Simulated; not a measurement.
Input

```yaml
crystal:
  lattice:
    - [0.0, 2.5125686141, 2.5125686141]
    - [2.5125686141, 0.0, 2.5125686141]
    - [2.5125686141, 2.5125686141, 0.0]
  atoms:
    - { symbol: Mn, position: [0.125, 0.125, 0.125], spin: 3.0 }
    - { symbol: Mn, position: [0.875, 0.875, 0.875], spin: -3.0 }
hamiltonian:
  xc: rpbe
  pseudopotentials:
    kind: paw
    paw:
      Mn: "pseudopotentials/Mn.paw"
basis:
  ecutwfc: 420
  fft_grid_basis: typed
kpoints:
  mp_grid: { grid: [11, 11, 11], shift: [0, 0, 0] }
magnetization:
  spin_polarized: true
scf:
  occupations: { method: fermi_dirac, width: 0.05 }
relax:
  max_steps: 60
  f_tol: 0.01
  cell: {}
```

Output

```
Engine: dft, aarch64-unknown-linux-gnu
Pseudopotentials: kind: paw
Pseudopotential: Mn, paw, valence charge 15, recommended cutoff 420 eV (normal) 
Functional definition: RPBE
  parameter kappa = 0.804
  parameter beta = 0.06672455060314922
  exchange = rpbe_x(kappa = kappa, mu = beta*pi^2/3)
  correlation = pbe_c(beta = beta)
Crystal: 2 atoms, lattice volume = 31.724 Å³
Basis set: ecut = 420 eV, 609 PW (Γ), exchange–correlation on 48×48×48 points (8 copies of the dense FFT grid, shifted against one another)
Bands: 22, of which v1, the nominal top of the filled ones, is band 15 counted from 1 (14 counted from 0)
Symmetry: 24 space group operations
Space group: F-43m (ITA 216), of the structure as read, at distance tolerance 3.2e-5 Å
Magnetic group: BNS 227.130 (UNI 1632), of the structure as read, at distance tolerance 3.2e-5 Å
k-points: 56 of 1331 (time reversal used)
Non-local potential: Mn, projectors of the file, l = 0: 3, l = 1: 2, l = 2: 3, l = 3: 1
PAW form: soft (Blöchl's): semilocal exchange-correlation on the pseudo side does not see the compensation charge
PAW frozen core: Mn, regenerated for the run's functional, and the local potential with it (the file was generated under x = pbe(κ = 0.804, μ = 0.2195149727645171), c = pbe(β = 0.06672455060314922))
PAW one-centre angular grid: Mn, 590 points (default); XC on 64 Gauss nodes
Initial density: superposition of atomic densities (chi_scale 0.1, normalization cell)
Starting moments: Σ|m| = 6 μB on 2 of 2 sites
Starting magnetic order: antiferromagnet; an inversion exchanges its spin sublattices: spin-degenerate at every k-point
Initial wavefunctions: pseudopotential atomic-orbital guess
Functional: x = rpbe, c = pbe(β = 0.06672455060314922)
iter 1 solved again at ethr=1.75e-3 eV; its pass at ethr=3.10e-3 eV (dr2=5.25e-1 eV) is discarded
SCF iter   1: F=—  HF=-7802.221161 eV  |F-HF|=—  |Δ(HF+E_count)|=         —  Δρ=3.16e-2 (↑3.16e-2 ↓3.16e-2)  dr2=5.29e-1  dr2_m=4.11e-2  M=-0.000 μB ∫|m|=5.379 μB  β_m=0.30  ethr=1.75e-3  ⟨swp⟩=1.0  Hψ=12792  notcnv=0
Mixer restart at iter 1: flushing history
spin=Collinear: Kerker preconditioning applied to the charge; magnetization (m = ρ↑ − ρ↓) channel mixes plain (no charge-response kernel on spin).
SCF iter   2: F=—  HF=-7802.638285 eV  |F-HF|=—  |Δ(HF+E_count)|=   4.17e-1  Δρ=1.82e-2 (↑1.82e-2 ↓1.82e-2)  dr2=1.96e-1  dr2_m=1.62e-2  M=0.000 μB ∫|m|=5.387 μB  β_m=0.43  ethr=1.75e-3  ⟨swp⟩=2.1  Hψ=3200  notcnv=0
...
SCF iter   5: F=—  HF=-7804.517203 eV  |F-HF|=—  |Δ(HF+E_count)|=   1.80e-9  Δρ=1.20e-6 (↑4.05e-7 ↓1.20e-6)  dr2=2.53e-10  dr2_m=1.92e-10  M=-0.000 μB ∫|m|=5.827 μB  β_m=0.81  ethr=1.00e-12  ⟨swp⟩=2.0  Hψ=3867  notcnv=0
SCF iter   6: F=—  HF=-7804.517203 eV  |F-HF|=—  |Δ(HF+E_count)|=  2.06e-10  Δρ=8.84e-7 (↑8.84e-7 ↓3.28e-7)  dr2=3.96e-10  dr2_m=3.48e-11  M=0.000 μB ∫|m|=5.827 μB  β_m=0.61  ethr=1.00e-12  ⟨swp⟩=2.0  Hψ=4198  notcnv=0
SCF iter   7: F=—  HF=-7804.517203 eV  |F-HF|=—  |Δ(HF+E_count)|=  2.82e-11  Δρ=5.51e-8 (↑5.51e-8 ↓2.65e-8)  dr2=1.24e-12  dr2_m=2.49e-13  M=0.000 μB ∫|m|=5.827 μB  β_m=0.77  ethr=1.00e-12  ⟨swp⟩=2.0  Hψ=3759  notcnv=0
SCF iter   8: F=-7804.517203 eV  HF=-7804.517203 eV  |F-HF|=1.82e-12  |Δ(HF+E_count)|=    0.00e0  Δρ=2.85e-8 (↑2.85e-8 ↓2.14e-8)  dr2=8.61e-13  dr2_m=9.42e-15  M=0.000 μB ∫|m|=5.827 μB  ethr=1.00e-12  ⟨swp⟩=3.1  Hψ=8774  notcnv=0
SCF 8 converged in 8 iterations: F = -7804.517203 eV  dr2 = 8.61e-13
relax step   8: F+E_penalty+E_count = -7804.51720300 eV  Δ(F+E_penalty+E_count) = -3.752e-5 eV  max|allowed force component| = 1.018e-16 eV/Å  Δτ_max = 0.0000 Å  P = +0.010 GPa  Ω = 37.351 Å³  stress off target by 1.02e-2 GPa  SCF on the basis re-selected at this cell (its energy is not comparable with the rows above)  (8 SCF iters)
basis re-selected at this cell: Δ(F+E_penalty+E_count) = -3.752e-5 eV, ΔP = -0.001 GPa vs the last step (what re-selecting the basis moved, of the pressure what is left beyond the Pulay correction that the steps carried, after the strain that the cell walked since its last selection, with what the two solves' SCF thresholds leave and, on support functions, any second-order correction that the steps lacked; it is no measure of the basis error at this ecutwfc). This SCF's stress stands 1.02e-2 GPa from its target on what of the cell is left free (relax.cell.stress_tol is 5.00e-2 GPa) and its largest allowed force component is 1.02e-16 eV/Å (relax.f_tol is 1.00e-2 eV/Å): within both
SCF converged after 8 iterations
Magnetization: 0.0000 μB (15.0000 up, 15.0000 down)
Absolute magnetization: 5.8267 μB (∫|ρ↑−ρ↓|, with the PAW one-centre terms)
Spin contamination: 2.2186 ħ² per cell (⟨S²⟩ above its minimum at these occupations)
Per-site moments (μB) at R_I (Å): [(2.62220079626355, 0.9477888261165324), (-2.622200790161559, 0.9477888261165324)]
Free energy (F): -7804.517203 eV
Harris-Foulkes:  -7804.517203 eV  (|F-HF|=1.82e-12)
Internal energy: -7804.511683 eV  (E = F + TS)
E sigma→0 (E₀):  -7804.514443 eV
Entropy (-TS):   -0.005520 eV (-2.760 meV/atom)
Fermi energy:    10.748917 eV
--- Per-component energies (eV) ---
  E_band       = -610.061876
  E_kinetic    = 606.508693
  E_local      = -4728.439106  (includes V_loc(G=0)·N_el)
  E_nonlocal   = 487.572311
  E_hartree    = 1956.809559
  E_xc         = -225.001782
  E_vxc        = -287.173747  (∫ρ·V_xc dr)
  E_paw        = -2612.754854  (= ΣΔE_a)
  E_vpaw       = -602.149053  (= ΣTr[D̂ρ^β])
  E_aug_tail   = -0.000019  (compensation charges beyond the density's cutoff)
  E_ewald      = -3289.107108
  E_core_change = -0.099375  (= ΣΔE_core)
  E_smearing   = -0.005520  (= −TS)
  E_closure    = 0.000000  (closes the sum)
  Σ components = -7804.517203   (vs F -7804.517203, Δ=0.00e0)
--- Forces (eV/Å), atoms counted from 1 ---
  atom   1  Mn     0.00000000    -0.00000000    -0.00000000
  atom   2  Mn    -0.00000000     0.00000000     0.00000000
  max |Σ_I F_I| component: 3.70e-17 eV/Å
--- Stress (GPa, compression-positive) ---
        0.010199       0.000000       0.000000
        0.000000       0.010199      -0.000000
        0.000000      -0.000000       0.010199
  P = ⅓ Tr σ = 0.0102 GPa (0.102 kbar)
--- Relaxed structure (6 steps of the walk, 6 accepted, 2 SCFs on fresh bases) ---
  F+E_penalty+E_count = -7804.51720300 eV   max|allowed force component| = 1.018e-16 eV/Å   (the final SCF, on the basis selected at the relaxed cell)
  cell:  # Å, volume = 37.3509 Å³
    - [-5.2207090467535646e-33, 2.653120649179634, 2.653120649179634]
    - [2.653120649179634, 2.991364263544367e-33, 2.653120649179634]
    - [2.653120649179634, 2.653120649179634, -1.6568491237050698e-32]
  atoms:
    - { symbol: Mn, position: [0.125, 0.125, 0.125] }
    - { symbol: Mn, position: [0.8749999999999999, 0.8749999999999999, 0.8749999999999999] }
```

Cost: the RPBE relaxation behind this (2 atoms in its input) took 33 s of wall time on 2 threads (processor not recorded). The program was a development build.
